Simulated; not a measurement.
## Computed properties of Sn2C (ordering on diamond)

All numbers come from an electronic-structure code. No magnetic order and no zero-point or thermal motion; the cell was built from a prototype and may be hypothetical.

The cell is Sn2C, ordered on the diamond lattice (P-3m1) with 6 atoms a cell (no longer in that coordination); cell and atoms were relaxed with r2SCAN. Space group P-3m1 (No. 164), trigonal; conventional cell a = 3.601 Å, c = 12.275 Å, 22.97 Å³ an atom. Around C lie 4 Sn at 2.08–2.53 Å; around Sn lie 4 C at 2.08–2.53 Å and 9 Sn at 3.38–3.60 Å; around Sn lie 7 Sn at 2.98–3.60 Å.

```cif
data_structure
_symmetry_space_group_name_H-M 'P-3m1'
_symmetry_Int_Tables_number 164
_cell_length_a 3.6005
_cell_length_b 3.6005
_cell_length_c 12.2745
_cell_angle_alpha 90.000
_cell_angle_beta 90.000
_cell_angle_gamma 120.000
_cell_volume 137.81
loop_
_atom_site_label
_atom_site_type_symbol
_atom_site_symmetry_multiplicity
_atom_site_Wyckoff_symbol
_atom_site_fract_x
_atom_site_fract_y
_atom_site_fract_z
_atom_site_occupancy
C1 C 2 d 0.66667 0.33333 0.40211 1
Sn1 Sn 2 d 0.33333 0.66667 0.39138 1
Sn2 Sn 2 c 0.00000 0.00000 0.87859 1
```

Relaxed lattice by functional, symmetry kept:

| functional | k mesh | a (Å) | c (Å) | volume (Å³/atom) |
| --- | --- | --- | --- | --- |
| PBE | 12×12×4 | 3.627 | 12.216 | 23.20 |
| r2SCAN | 12×12×2 | 3.601 | 12.275 | 22.97 |

Band edges at fixed r2SCAN geometry:

| level | k mesh | gap (eV) | kind | edges | least direct gap (eV) | rough cost |
| --- | --- | --- | --- | --- | --- | --- |
| PBE | 12×12×2 | none (overlap 2.62) | – | – | – | 13 core-seconds |
| PBE+SOC | 12×12×2 | none (overlap 2.66) | – | – | – | 70 core-seconds |
| r2SCAN | 12×12×2 | none (overlap 2.89) | – | – | – | 18 core-seconds |

All runs use a smearing of 0.02 eV.
Wave cutoffs: 420 eV, 500 eV (r2SCAN).
Points off the special ones are mesh points or PBE's searched band edges, reused at the other levels.
Costs come from shared machines and give only the order; PBE's includes the band path. The runs had 4 threads of AMD EPYC 9B14 (Zen 4) (shared host).

r2SCAN gives no gap: the lowest nominally empty band dips 2.89 eV below the top of the last filled one (its bottom at M–K (0.90 of the way from M), the top at K–Γ (0.75 of the way from K)), so the cell is a metal or semimetal at this level. PBE+SOC gives no gap: the lowest nominally empty band dips 2.66 eV below the top of the last filled one (its bottom at M–K (0.90 of the way from M), the top at K–Γ (0.75 of the way from K)), so the cell is a metal or semimetal at this level.

No level opens a gap, but no hybrid is among them, and semilocal functionals can close a real gap.

Only the levels marked +SOC include spin-orbit coupling.
